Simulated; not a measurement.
## Convergence notes, G0W0 on ScAlN2 (ordering on rocksalt)

An ordered 4-atom cell of ScAlN2 on the rocksalt lattice (P4/mmm), relaxed with r2SCAN; one-shot G0W0 without spin-orbit coupling. (Calculated; spin-unpolarised; the phase may be known or hypothetical.)

```cif
data_structure
_symmetry_space_group_name_H-M 'P4/mmm'
_symmetry_Int_Tables_number 123
_cell_length_a 3.0446
_cell_length_b 3.0446
_cell_length_c 4.3190
_cell_angle_alpha 90.000
_cell_angle_beta 90.000
_cell_angle_gamma 90.000
_cell_volume 40.04
loop_
_atom_site_label
_atom_site_type_symbol
_atom_site_symmetry_multiplicity
_atom_site_Wyckoff_symbol
_atom_site_fract_x
_atom_site_fract_y
_atom_site_fract_z
_atom_site_occupancy
Sc1 Sc 1 a 0.00000 0.00000 0.00000 1
N1 N 1 b 0.00000 0.00000 0.50000 1
Al1 Al 1 d 0.50000 0.50000 0.50000 1
N2 N 1 c 0.50000 0.50000 0.00000 1
```

Gaps are read over the mesh points alone. G0W0 here is at a finite number of bands, screening cutoff and k mesh, not at the basis limit.
```json
{"start": "PBE", "potentials": "PAW", "frequency model": "contour deformation", "mesh": "4×4×4", "empty bands": "150", "screening cutoff (eV)": "140", "Kohn-Sham gap (eV)": "0.67", "G0W0 gap (eV)": "1.52", "rough cost": "50 core-seconds"}
{"start": "PBE", "potentials": "PAW", "frequency model": "contour deformation", "mesh": "4×4×4", "empty bands": "276", "screening cutoff (eV)": "210", "Kohn-Sham gap (eV)": "0.67", "G0W0 gap (eV)": "1.65", "rough cost": "2.8 core-minutes"}
{"start": "HSE06", "potentials": "PAW", "frequency model": "contour deformation", "mesh": "4×4×4", "empty bands": "150", "screening cutoff (eV)": "140", "Kohn-Sham gap (eV)": "1.85", "G0W0 gap (eV)": "2.17", "rough cost": "2.2 core-minutes"}
{"start": "r2SCAN", "potentials": "PAW", "frequency model": "contour deformation", "mesh": "4×4×4", "empty bands": "150", "screening cutoff (eV)": "140", "Kohn-Sham gap (eV)": "1.10", "G0W0 gap (eV)": "1.82", "rough cost": "60 core-seconds"}
{"start": "PBE", "potentials": "PAW", "frequency model": "Godby-Needs pole", "mesh": "4×4×4", "empty bands": "150", "screening cutoff (eV)": "140", "Kohn-Sham gap (eV)": "0.67", "G0W0 gap (eV)": "1.56", "rough cost": "50 core-seconds"}
```

Over the mesh points the PBE gap of 0.67 eV becomes a quasiparticle gap of 1.65 eV (direct at Γ), a change of +0.98 eV. Renormalisation factors Z lie between 0.68 and 0.75.

Raising bands and cutoff together moves the gap by +0.13 eV (140 to 210 eV); the last step is still large, so the basis limit isn't reached. Starting from HSE06 (1.85 eV against PBE's 0.67 eV) gives 2.17 eV, +0.65 eV from G0W0@PBE at the same screening cutoff. Starting from r2SCAN (1.10 eV against PBE's 0.67 eV) gives 1.82 eV, +0.30 eV from G0W0@PBE at the same screening cutoff. The Godby-Needs plasmon pole differs from contour deformation by +0.04 eV. On these meshes the dielectric constant comes out too large, which adds an error that these runs don't bound. r2SCAN runs take a wave cutoff of 500 eV.

Hardware for the timed runs behind this: 2 threads of Arm Neoverse V1. The hosts were shared with other jobs. The program was a development build.
